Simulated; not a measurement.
## Na₃Nb₂O (P4mm)

Theory: DFT PBE, scalar-relativistic, plane waves, PAW.

Settings: cutoff 420 eV, Γ-centred mesh 12×12×4 on the computed 6-atom cell, Gaussian smearing of 0.10 eV; no spin polarisation.

The structure is relaxed at this level of theory with its symmetry kept, and needn't be the ground state of this composition.

```
Na Nb O
1.0
     3.14037    0.00000    0.00000
     0.00000    3.14037    0.00000
     0.00000    0.00000   11.71186
Na Nb O
3 2 1
Direct
  0.50000 0.00000 0.96930
  0.00000 0.50000 0.96930
  0.00000 0.00000 0.42899
  0.50000 0.50000 0.21259
  0.00000 0.00000 0.72241
  0.50000 0.50000 0.69741
```

| Property | Result |
| --- | --- |
| Space group | P4mm (No. 99) |
| Volume per atom | 19.25 Å³ |
| Formation energy from the elements' standard states (uncorrected) | +0.577 eV/atom |
| Kohn–Sham band gap | none (metal) |
| Density of states at the Fermi level | 5.7 states/eV per cell |
| Orbital (Löwdin) character within 0.5 eV of the Fermi level | Nb 4d 80 %, Na 3s 7 %, unprojected 4 % |
| Bader charge by site (e) | Na (2 in the cell) 0.55, Na (1 in the cell) 0.61, Nb (1 in the cell) -1.00, Nb (1 in the cell) 0.65, O (1 in the cell) -1.35 |

Spin polarisation was left out, and a magnetic state may lie lower.

Another cell of Na3Nb2O relaxed alike, in Cmmm, lies 0.43 eV/atom lower, so this cell isn't the stable form at this level.

The cell was found from a structure generator's guess, not taken from experiment. Löwdin shares on free-atom orbitals overweight diffuse shells.

Wall times with 6 atoms in the input, where recorded: PBE single point, 2.7 min; PBE cell relaxation (2 runs), 3.5 to 4.6 min each. They ran on one thread of Intel Xeon Platinum 8259CL (Skylake/Cascade Lake). Launch command: `dft run input.yaml --threads 1 --pin off --max-ram 2560MiB --backend cpu --events-out ev --progress --plain --runs-dir out`. The times give a sense of scale, and aren't a controlled comparison. The hosts were shared, so the times are rough. The program was a development build.
